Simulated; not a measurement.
input.yaml

```yaml
crystal:
  lattice:
    - [-2.2317412791, 2.2317412791, 2.2317412791]
    - [2.2317412791, -2.2317412791, 2.2317412791]
    - [2.2317412791, 2.2317412791, -2.2317412791]
  atoms:
    - { symbol: Ca, position: [0.0, 0.0, 0.0] }
hamiltonian:
  xc: rpbe
  pseudopotentials:
    kind: paw
    paw:
      Ca: "pseudopotentials/Ca.paw"
basis:
  ecutwfc: 420
  fft_grid_basis: typed
kpoints:
  mp_grid: { grid: [16, 16, 16], shift: [0, 0, 0] }
magnetization:
  spin_polarized: false
scf:
  occupations: { method: fermi_dirac, width: 0.1 }
output:
  write_density: true
  write_potential: true
  elf: true
  volumetric_format: npy
```

Output

```
Engine: dft, aarch64-unknown-linux-gnu
Pseudopotentials: kind: paw
Pseudopotential: Ca, paw, valence charge 10, recommended cutoff 420 eV (normal) 
Functional definition: RPBE
  parameter kappa = 0.804
  parameter beta = 0.06672455060314922
  exchange = rpbe_x(kappa = kappa, mu = beta*pi^2/3)
  correlation = pbe_c(beta = beta)
Crystal: 1 atoms, lattice volume = 44.462 Å³
Basis set: ecut = 420 eV, 887 PW (Γ)
Bands: 9, of which v1, the nominal top of the filled ones, is band 5 counted from 1 (4 counted from 0)
Symmetry: 48 space group operations
Space group: Im-3m (ITA 229), of the structure as read, at distance tolerance 3.5e-5 Å
k-points: 145 of 4096
Non-local potential: Ca, projectors of the file, l = 0: 3, l = 1: 2, l = 2: 2
PAW form: soft (Blöchl's): semilocal exchange-correlation on the pseudo side does not see the compensation charge
PAW frozen core: Ca, regenerated for the run's functional, and the local potential with it (the file was generated under x = pbe(κ = 0.804, μ = 0.2195149727645171), c = pbe(β = 0.06672455060314922))
PAW one-centre angular grid: Ca, 110 points (default); XC on 64 Gauss nodes
Initial density: superposition of atomic densities (neutral atoms: chi_scale 0, normalization atom), corrected by the library's trained network
Initial wavefunctions: pseudopotential atomic-orbital guess
Functional: x = rpbe, c = pbe(β = 0.06672455060314922)
SCF iter   1: F=—  HF=-1821.222880 eV  |F-HF|=—  |Δ(HF+E_count)|=         —  Δρ=1.68e-3  dr2=1.10e-3  ethr=1.77e-3  ⟨swp⟩=6.0  Hψ=10760  notcnv=0
SCF iter   2: F=—  HF=-1821.223386 eV  |F-HF|=—  |Δ(HF+E_count)|=   5.06e-4  Δρ=1.05e-3  dr2=4.99e-4  ethr=1.10e-5  ⟨swp⟩=2.0  Hψ=2854  notcnv=0
SCF iter   3: F=—  HF=-1821.223692 eV  |F-HF|=—  |Δ(HF+E_count)|=   3.06e-4  Δρ=1.96e-4  dr2=2.47e-5  ethr=4.99e-6  ⟨swp⟩=2.8  Hψ=1914  notcnv=0
SCF iter   4: F=—  HF=-1821.223689 eV  |F-HF|=—  |Δ(HF+E_count)|=   2.69e-6  Δρ=5.53e-5  dr2=5.73e-7  ethr=2.47e-7  ⟨swp⟩=2.1  Hψ=1723  notcnv=0
iter 5 did not close the SCF: its close was put off for the readings that it lacked (scf_convergence_deferred on its scf_iter line)
SCF iter   5: F=-1821.223690 eV  HF=-1821.223690 eV  |F-HF|=1.13e-8  |Δ(HF+E_count)|=   8.35e-7  Δρ=4.66e-6  dr2=3.98e-9  ethr=5.73e-9  ⟨swp⟩=2.7  Hψ=1941  notcnv=0
SCF iter   6: F=-1821.223690 eV  HF=-1821.223690 eV  |F-HF|=6.43e-11  |Δ(HF+E_count)|=   1.19e-8  Δρ=4.94e-7  dr2=1.04e-10  ethr=3.98e-11  ⟨swp⟩=1.0  Hψ=3918  notcnv=0
SCF 1 converged in 6 iterations: F = -1821.223690 eV  dr2 = 1.04e-10
SCF converged after 6 iterations
Free energy (F): -1821.223690 eV
Harris-Foulkes:  -1821.223690 eV  (|F-HF|=6.43e-11)
Internal energy: -1821.175891 eV  (E = F + TS)
E sigma→0 (E₀):  -1821.199791 eV
Entropy (-TS):   -0.047798 eV (-47.798 meV/atom)
Fermi energy:    4.724125 eV
--- Per-component energies (eV) ---
  E_band       = -179.227507
  E_kinetic    = 275.305830
  E_local      = -863.382005  (includes V_loc(G=0)·N_el)
  E_nonlocal   = 62.469412
  E_hartree    = 289.788801
  E_xc         = -136.376591
  E_vxc        = -169.356504  (∫ρ·V_xc dr)
  E_paw        = -861.903360  (= ΣΔE_a)
  E_vpaw       = -63.841606  (= ΣTr[D̂ρ^β])
  E_aug_tail   = -0.000006  (compensation charges beyond the density's cutoff)
  E_ewald      = -587.026731
  E_core_change = -0.051242  (= ΣΔE_core)
  E_smearing   = -0.047798  (= −TS)
  E_closure    = -0.000000  (closes the sum)
  Σ components = -1821.223690   (vs F -1821.223690, Δ=0.00e0)
--- Band table (eV; the first three rows and the last of 145) ---
  k-point 0: bands = ["-37.5769", "-18.4370", "-18.4370", "-18.4370", "0.7809", "7.0147", "7.0147", "7.0147", "8.0007"]
  k-point 1: bands = ["-37.5765", "-18.4414", "-18.4385", "-18.4370", "0.8484", "6.9724", "6.9896", "7.0644", "7.9492"]
  k-point 2: bands = ["-37.5752", "-18.4537", "-18.4426", "-18.4369", "1.0485", "6.8564", "6.8834", "7.2117", "7.8491"]
  k-point 144: bands = ["-37.5569", "-18.5190", "-18.5190", "-18.5190", "4.8597", "4.8597", "8.4704", "8.4704", "8.4704"]
```

The run behind this took 1.5 s on 2 threads (processor not recorded). The program was a development build.
